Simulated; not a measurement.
All numbers below come from DFT PBE, scalar-relativistic, plane waves, PAW. Settings: cutoff 420 eV, Γ-centred meshes spaced at most about 0.3 Å⁻¹, and about 0.25 Å⁻¹ or finer for metals (2π included), Gaussian smearing. No spin polarisation.

Temperature and zero-point effects are left out.

Question: Order these relaxed structures of LaTe4 by energy, lowest first, with the energy over the lowest of them.
A.

```
CELL_PARAMETERS angstrom
-3.65294 3.65294 3.65294
3.65294 -3.65294 3.65294
3.65294 3.65294 -3.65294
ATOMIC_POSITIONS crystal
La 0.00000 0.00000 0.00000
Te 0.50000 0.50000 0.50000
Te 0.00000 0.00000 0.50000
Te 0.00000 0.50000 0.00000
Te 0.50000 0.00000 0.00000
```

B.

```
CELL_PARAMETERS angstrom
4.12688 2.38266 4.34552
-4.12688 2.38266 4.34552
0.00000 -4.76531 4.34552
ATOMIC_POSITIONS crystal
La 0.07408 0.07408 0.07408
Te 0.04191 0.59296 0.04191
Te 0.04191 0.04191 0.59296
Te 0.59296 0.04191 0.04191
Te 0.31979 0.31979 0.31979
```

Answer: B (0 meV/atom), A (128 meV/atom). Forms: B R3m; A Im-3m. Counting Te atoms around La (those within 1.25 times the shortest such distance or 1.15 times the sum of covalent radii): B has La 7; A has La 8. B holds Te–Te units of three or more atoms (shortest 2.90 Å); in A the shortest Te–Te distance is 3.65 Å. Both come from invented guesses. The lowest form computed isn't among them: it has space group P4mm (No. 99), 37.5 Å³/atom and lies 29 meV/atom below the best shown.

These runs have no spin–orbit coupling, which can matter for Te. In R3m, Im-3m an odd number of electrons in the primitive cell allows no gap without spin; a larger cell or a magnetic state could open one. Cells relaxed within their symmetry can be saddle points. Some types were kept out of the candidates beforehand, so the set may lack a known form.
